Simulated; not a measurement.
Relaxed sheet of SnH$_{2}$C (a trial structure of the chair type), cell area A = 11.148 Å²:

```
CELL_PARAMETERS angstrom
3.58792 0.00000 0.00000
-1.79396 3.10723 0.00000
0.00000 0.00000 32.00000
ATOMIC_POSITIONS crystal
C 0.33333 0.66667 0.51047
Sn 0.66667 0.33333 0.48953
H 0.33333 0.66667 0.54488
H 0.66667 0.33333 0.43543
```

Theory: DFT PBE+D3(BJ), scalar-relativistic, plane waves, PAW. Settings: cutoff 420 eV, Γ-centred mesh 9×9×1 on the computed 4-atom cell, Gaussian smearing of 0.02 eV; no spin polarisation. The sheet is isolated along c (Coulomb cut-off).

Under strain along x with y held, atoms relaxed, stress positive in compression; ΔE is the free energy at this smearing, of which the stress is the derivative:

| strain (%) | σxx (N/m) | σyy (N/m) | ΔE (meV/cell) | thickness (Å) |
| --- | --- | --- | --- | --- |
| -2 | 1.644 | 0.478 | 11.31 | 3.514 |
| +2 | -1.469 | -0.408 | 10.29 | 3.491 |

Task: Which in-plane elastic constants follow from the stresses?

Result: Central differences over Δε = 0.04 give C11 = 77.8 N/m from the stress along the strain and C12 = 22.1 N/m from the stress across it. The sheet is hexagonal, so C22 = C11: Poisson's ratio is C12/C11 = 0.28, Young's modulus (C11² − C12²)/C11 = 72 N/m and the shear modulus (C11 − C12)/2 = 27.8 N/m.

Task: Do the energies agree?

Result: The second difference [ΔE(−ε) + ΔE(+ε)]/(A·ε²) = (11.31 + 10.29) meV/(11.148 Å² × 0.0004) × 16.02 N/m per eV/Å² = 77.6 N/m should equal C11 = 77.8 N/m; they differ by 0.3 %, so the two routes agree. The stress in compression and in tension differ in size because of the third-order constants.

Task: The unstrained thickness between the outer atoms is 3.502 Å. How does it respond?

Result: d ln t/dε = (3.491 − 3.514)/(3.502 × 0.04) = -0.16: the sheet thins as it is stretched, as its bonds turn towards the plane.

Task: The gap on the k mesh is 2.250 eV at −2 %, 2.225 eV unstrained and 2.025 eV at +2 %. What is its slope?

Result: On the stretched side -100 meV a percent, on the compressed side -12 meV a percent. The slopes differ, though both band edges stay at the same k points of the mesh: the gap curves with strain, or bands of different character cross there.

Wall-clock times with 4 atoms in the input, where recorded: PBE+D3(BJ) cell relaxation, 18 s; PBE+D3(BJ) relaxation (3 runs), 73 to 89 s each. They ran on one thread (processor not recorded). Each time covers all that its run computed. The program was a development build.
